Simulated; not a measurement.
# AlGa$_{3}$N$_{4}$ (P-4m2) at 2 levels of theory

One geometry, relaxed with PBE; plane waves with PAW potentials, scalar-relativistic. No spin polarisation. Gaps are the least over mesh and band path; pressure is positive in compression.

```
CELL_PARAMETERS angstrom
3.19293 0.00000 0.00000
0.00000 3.19293 0.00000
0.00000 0.00000 9.00669
ATOMIC_POSITIONS crystal
Al 0.50000 0.50000 0.00000
Ga 0.00000 0.00000 0.75455
Ga 0.00000 0.00000 0.24545
Ga 0.50000 0.50000 0.50000
N 0.50000 0.00000 0.88302
N 0.00000 0.50000 0.11698
N 0.50000 0.00000 0.37287
N 0.00000 0.50000 0.62713
```

```
level  cutoff (eV)  k mesh  gap (eV)  pressure (GPa)
  PBE          420   8×8×4      2.05             0.0
```

What comes out on the same cell with r2SCAN?

```
 level  cutoff (eV)  k mesh  gap (eV)  pressure (GPa)
r2SCAN          500   8×8×4      2.49            -5.8
```

The structure comes from a generated guess; another structure or a mixture of phases may lie lower.

Wall-clock times with 8 atoms in the input, where recorded: PBE cell relaxation, 10 s; PBE single point, 91 s; r2SCAN single point, 1.7 min. They ran on one thread of AMD EPYC 9B45 (Zen 5). This isn't a like-for-like benchmark. The hosts were shared, so the times are rough. The program was a development build.
